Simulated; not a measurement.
## Charge transition levels of N started on a F site in rocksalt LiF

Supercell of 64 atoms (a = 8.015 Å, b = 8.015 Å, c = 8.015 Å, α = 90.00°, β = 90.00°, γ = 90.00°), the single k point (¼, ¼, ¼) without its symmetry partners, the program with PAW and plane waves, without spin–orbit coupling. Each charge state was relaxed with PBEsol; other functionals are single points on PBEsol atoms; where several starts ran, each row takes the lowest. The valence top and gap of the host come from its small cell on a dense mesh, with the band extrema sought between the mesh points, lined up by the mean potential. Energies hold the monopole and alignment terms (assumed dielectric constant 9.0) and put the Fermi level at the host's valence top.

PBEsol (host gap 9.05 eV):

| charge | energy less that of q = +1 (eV) | moment (μB) | nearest atoms to the placed atom or the middle of the vacant sites (Å) |
| --- | --- | --- | --- |
| +1 | 0.000 | 3.0 | Li 2.20, Li 2.20, Li 2.20, Li 2.20, Li 2.20, Li 2.20 |
| 0 | 2.546 | 2.0 | Li 2.07, Li 2.07, Li 2.07, Li 2.08, Li 2.08, Li 2.08 |
| −1 | 7.121 | 1.0 | Li 1.94, Li 1.94, Li 1.94, Li 1.94, Li 1.94, Li 1.94 |
| −2 | 13.532 | 0 (no spin) | Li 1.85, Li 1.85, Li 1.85, Li 1.85, Li 1.85, Li 1.85 |

**Question.** Where do the PBEsol transition levels lie? A level (q/q′) is [E(q′) − E(q)]/(q − q′).

**Answer.** Among the charges computed, from the valence top: (+1/0) at 2.55 eV; (0/−1) at 4.58 eV; (−1/−2) at 6.41 eV.

**Question.** With a host gap of 11.54 eV, estimate where HSE06 puts the levels of the charges 0, −1, −2.

**Answer.** Among the charges computed, from the valence top: (0/−1) at 6.32 eV; (−1/−2) at 8.33 eV.

HSE06 (host gap 11.54 eV):

```
charge  energy less that of q = 0 (eV)  moment (μB)  nearest atoms to the placed atom or the middle of the vacant sites (Å)
     0                           0.000          2.0                    Li 2.07, Li 2.07, Li 2.07, Li 2.08, Li 2.08, Li 2.08
    −1                           6.325          1.0                    Li 1.94, Li 1.94, Li 1.94, Li 1.94, Li 1.94, Li 1.94
    −2                          14.653  0 (no spin)                    Li 1.85, Li 1.85, Li 1.85, Li 1.85, Li 1.85, Li 1.85
```

**Question.** By HSE06 the formation energies against the elements at the valence top are 9.00 eV (q = 0), 15.32 eV (q = −1), 23.65 eV (q = −2). Which of these states is stable with the Fermi level 5.77 eV above the valence top?

**Answer.** E(q) + q·E_F gives 9.00 eV (q = 0), 9.55 eV (q = −1), 12.11 eV (q = −2), so q = 0 (charges beyond the list could lie lower).

Semilocal functionals tend to spread a hole or an electron that a hybrid traps, and a hybrid on PBEsol atoms lacks the distortion that traps it.

Each state relaxed from few starts and may have missed a lower structure; the structure can change with the charge, also beyond the atoms listed.

Nitrogen on the fluorine site acts as a deep, multiply charged acceptor. Its 2p shell lies above the F 2p valence band because nitrogen is less electronegative, and it fills stepwise within the gap. The moments of 3.0, 2.0 and 1.0 μB fit p³, p⁴ and p⁵ configurations, so the doubly negative state would formally be N³⁻, whose closed shell is expected chemically but was imposed here. Each added electron meets stronger repulsion in the compact shell, which drives the levels upward. The listed Li neighbours move inward from 2.20 to 1.85 Å as the more negative anion attracts them, offsetting part of that cost.

Both functionals place (0/−1) near mid-gap and (−1/−2) in the upper part. At a Fermi level of 5.77 eV, however, PBEsol favours the singly negative state and HSE06 the neutral one, probably in large part because the hybrid lowers the valence top used as reference. The positive state, absent from the HSE06 set, is unlikely to compete there, given its PBEsol level at 2.55 eV.

Wall-clock times, where recorded: PBEsol single point (5 runs), 0.3 to 11 s each on 7 to 8 threads, plus one NVIDIA GB300 GPU for one of the runs; PBEsol relaxation (4 runs, 64 atoms), 18 to 69 s each on 7 threads; HSE06 single point (8 runs), 4.6 s to 4.3 min each on 7 to 8 threads, plus one NVIDIA GB300 GPU for one of the runs. They ran on 7 to 8 threads of Arm Neoverse V2 (where recorded), plus one NVIDIA GB300 GPU for 2 of the runs. Launch command of the longest: `dft run in.yaml --threads 7 --pin off --max-ram 13300MiB --runs-dir r --events-out ev --progress --plain`. The times give a sense of scale, and aren't a controlled comparison. Some machines were shared with other jobs. The program was a development build.
